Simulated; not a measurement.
Input

```yaml
crystal:
  lattice:
    - [-1.5645827244, 1.5645827244, 1.5645827244]
    - [1.5645827244, -1.5645827244, 1.5645827244]
    - [1.5645827244, 1.5645827244, -1.5645827244]
  atoms:
    - { symbol: Rh, position: [0.0, 0.0, 0.0] }
hamiltonian:
  xc: blyp
  pseudopotentials:
    kind: paw
    paw:
      Rh: "pseudopotentials/Rh.paw"
basis:
  ecutwfc: 420
  fft_grid_basis: typed
kpoints:
  mp_grid: { grid: [16, 16, 16], shift: [0, 0, 0] }
magnetization:
  spin_polarized: false
scf:
  occupations: { method: fermi_dirac, width: 0.1 }
  lower_state_search: "off"
output:
  stress: true
  write_density: true
  write_potential: true
  elf: true
  volumetric_format: npy
```

and its output:

```
Engine: dft, aarch64-unknown-linux-gnu
Pseudopotentials: kind: paw
Pseudopotential: Rh, paw, valence charge 17, recommended cutoff 420 eV (normal) 
Functional definition: BLYP
  parameter beta = 0.0042
  parameter a = 0.04918
  parameter b = 0.132
  parameter c = 0.2533
  parameter d = 0.349
  exchange = b88_x(beta = beta)
  correlation = lyp_c(a = a, b = b, c = c, d = d)
Crystal: 1 atoms, lattice volume = 15.320 Å³
Basis set: ecut = 420 eV, 321 PW (Γ), exchange–correlation on 40×40×40 points (8 copies of the dense FFT grid, shifted against one another)
Bands: 13, of which v1, the nominal top of the filled ones, is band 9 counted from 1 (8 counted from 0)
Symmetry: 48 space group operations
Space group: Im-3m (ITA 229), of the structure as read, at distance tolerance 2.5e-5 Å
k-points: 145 of 4096
Non-local potential: Rh, projectors of the file, l = 0: 3, l = 1: 2, l = 2: 2, l = 3: 1
PAW form: soft (Blöchl's): semilocal exchange-correlation on the pseudo side does not see the compensation charge
PAW frozen core: Rh, regenerated for the run's functional, and the local potential with it (the file was generated under x = pbe(κ = 0.804, μ = 0.2195149727645171), c = pbe(β = 0.06672455060314922))
PAW one-centre angular grid: Rh, 590 points (default); XC on 64 Gauss nodes
Initial density: superposition of atomic densities (neutral atoms: chi_scale 0, normalization atom), corrected by the library's trained network
Initial wavefunctions: pseudopotential atomic-orbital guess
Functional: x = b88, c = lyp
SCF iter   1: F=—  HF=-6416.850391 eV  |F-HF|=—  |Δ(HF+E_count)|=         —  Δρ=1.54e-2  dr2=3.66e-2  ethr=1.77e-3  ⟨swp⟩=4.9  Hψ=10288  notcnv=0
SCF iter   2: F=—  HF=-6416.843599 eV  |F-HF|=—  |Δ(HF+E_count)|=   6.79e-3  Δρ=7.45e-3  dr2=5.13e-3  ethr=2.15e-4  ⟨swp⟩=2.6  Hψ=4471  notcnv=0
SCF iter   3: F=—  HF=-6416.842245 eV  |F-HF|=—  |Δ(HF+E_count)|=   1.35e-3  Δρ=2.40e-3  dr2=3.25e-4  ethr=3.02e-5  ⟨swp⟩=2.2  Hψ=2622  notcnv=0
SCF iter   4: F=—  HF=-6416.842402 eV  |F-HF|=—  |Δ(HF+E_count)|=   1.57e-4  Δρ=2.09e-4  dr2=2.71e-6  ethr=1.91e-6  ⟨swp⟩=2.0  Hψ=2643  notcnv=0
SCF iter   5: F=—  HF=-6416.842401 eV  |F-HF|=—  |Δ(HF+E_count)|=   1.40e-6  Δρ=1.67e-5  dr2=1.88e-8  ethr=1.59e-8  ⟨swp⟩=2.0  Hψ=2950  notcnv=0
SCF iter   6: F=-6416.842401 eV  HF=-6416.842401 eV  |F-HF|=6.82e-11  |Δ(HF+E_count)|=   5.07e-9  Δρ=1.52e-6  dr2=6.96e-11  ethr=1.10e-10  ⟨swp⟩=4.9  Hψ=9493  notcnv=0
SCF 1 converged in 6 iterations: F = -6416.842401 eV  dr2 = 6.96e-11
SCF converged after 6 iterations
Free energy (F): -6416.842401 eV
Harris-Foulkes:  -6416.842401 eV  (|F-HF|=6.82e-11)
Internal energy: -6416.760447 eV  (E = F + TS)
E sigma→0 (E₀):  -6416.801424 eV
Entropy (-TS):   -0.081953 eV (-81.953 meV/atom)
Fermi energy:    19.792586 eV
--- Per-component energies (eV) ---
  E_band       = -117.646035
  E_kinetic    = 572.666330
  E_local      = -1702.525853  (includes V_loc(G=0)·N_el)
  E_nonlocal   = 356.144152
  E_hartree    = 599.880081
  E_xc         = -217.892108
  E_vxc        = -272.699956  (∫ρ·V_xc dr)
  E_paw        = -3605.201804  (= ΣΔE_a)
  E_vpaw       = -270.991872  (= ΣTr[D̂ρ^β])
  E_aug_tail   = 0.000835  (compensation charges beyond the density's cutoff)
  E_ewald      = -2419.920152
  E_core_change = 0.088071  (= ΣΔE_core)
  E_smearing   = -0.081953  (= −TS)
  E_closure    = -0.000000  (closes the sum)
  Σ components = -6416.842401   (vs F -6416.842401, Δ=0.00e0)
--- Stress (GPa, compression-positive) ---
        0.004797       0.000000       0.000000
        0.000000       0.004797       0.000000
        0.000000      -0.000000       0.004797
  P = ⅓ Tr σ = 0.0048 GPa (0.048 kbar)
--- Band table (eV; the first three rows and the last of 145) ---
  k-point 0: bands = ["-58.4322", "-26.0277", "-26.0277", "-26.0277", "12.9335", "17.2653", "17.2653", "17.2653", "19.3993", "19.3993", "38.1984", "38.1984", "38.1984"]
  k-point 1: bands = ["-58.4293", "-26.0479", "-26.0345", "-26.0276", "13.0844", "17.2096", "17.2669", "17.3804", "19.3312", "19.4034", "38.2180", "38.2470", "38.3994"]
  k-point 2: bands = ["-58.4210", "-26.1051", "-26.0540", "-26.0275", "13.5146", "17.0543", "17.2663", "17.7177", "19.1781", "19.4176", "38.0588", "38.2567", "38.9804"]
  k-point 144: bands = ["-58.2970", "-26.4047", "-26.4047", "-26.4047", "14.8099", "14.8099", "20.7394", "20.7394", "20.7394", "28.9888", "28.9888", "28.9888", "37.4161"]
```

Run time: the BLYP equation of state behind this took 1.3 s of wall time on 2 threads (processor not recorded). The program was a development build.
